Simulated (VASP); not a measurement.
# CsPbCl₃: transport in the constant relaxation-time approximation

CsPbCl₃, Pm-3m (no. 221), 5 atoms in the cell. PBEsol, Boltzmann transport, constant relaxation time; PAW potentials Pb_d, Cs_sv, Cl (PBE set).

Dense mesh (KPOINTS_ELPH): 34 × 34 × 34.

## Input

INCAR:
```
PREC = Accurate ; ENCUT = 420
EDIFF = 1E-8 ; LREAL = F
LASPH = T ; LWAVE = F
LCHARG = F ; ALGO = Normal
NELM = 100 ; ISMEAR = 0
SIGMA = 0.01 ; EFERMI = MIDGAP
GGA = PS ; ELPH_MODE = TRANSPORT
ELPH_SCATTERING_APPROX = CRTA ; TRANSPORT_RELAXATION_TIME = 1E-14
ELPH_ISMEAR = -24 ; ELPH_SELFEN_TEMPS = 300 500 700 900
ELPH_SELFEN_CARRIER_DEN = -5e19 -5e18 5e18 5e19 ; TRANSPORT_NEDOS = 5001
ELPH_FERMI_NEDOS = 5001 ; KPAR = 4
ELPH_NBANDS = 30
```

KPOINTS:
```
Automatic mesh
0
Gamma
  7 7 7
  0 0 0
```

KPOINTS_ELPH:
```
Automatic mesh
0
Gamma
  34 34 34
  0 0 0
```

POSCAR:
```
CsPbCl3
1.0
    5.6050000000      0.0000000000      0.0000000000
    0.0000000000      5.6050000000      0.0000000000
    0.0000000000      0.0000000000      5.6050000000
Pb Cs Cl
1 1 3
Direct
    0.5000000000      0.5000000000      0.5000000000
    0.0000000000      0.0000000000      0.0000000000
    0.5000000000      0.0000000000      0.5000000000
    0.0000000000      0.5000000000      0.5000000000
    0.5000000000      0.5000000000      0.0000000000
```

Commands:
```
cat potpaw_PBE.64/Pb_d/POTCAR potpaw_PBE.64/Cs_sv/POTCAR potpaw_PBE.64/Cl/POTCAR > POTCAR
mpirun -np 4 vasp_std > vasp.out
```

## Result

- Electron mobility at 300 K (cm^2/(V s)): 59
- Hole mobility at 300 K (cm^2/(V s)): 100
- Electrons less holes for that mobility (10^18 cm^-3): 5.00
- Holes less electrons for that mobility (10^18 cm^-3): 5.00
- Seebeck coefficient under electron doping at 300 K (uV/K): -339
- Seebeck coefficient under hole doping at 300 K (uV/K): 144

Transport by carrier density, chemical potential or approximation:

| approximation | T (K) | electrons less holes (cm^-3) | conductivity (S/m) | mobility (cm^2/(V s)) | Seebeck (uV/K) |
|---|---|---|---|---|---|
| CRTA | 300 | -5.00e+19 | 5.81e+04 | 72.5 | 44.5 |
| CRTA | 300 | -5.00e+18 | 7.99e+03 | 99.7 | 144.4 |
| CRTA | 300 | 5.00e+18 | 4.77e+03 | 59.5 | -338.9 |
| CRTA | 300 | 5.00e+19 | 4.63e+04 | 57.8 | -154.7 |

Limits: Conductivity, mobility and heat conductivity scale with the typed relaxation time, here the same at all temperatures, so the change of scattering with temperature is missing; runs without spin-orbit coupling miss its shifts and splittings of the bands, which are large with heavy elements; mobilities and Seebeck coefficients hold at a net 5e+18 electrons or 5e+18 holes per cm3, the lowest densities typed.

VASP 6.6.1 took 474 s on 4 cores (Intel Xeon 6975P-C (Granite Rapids)), a shared host.
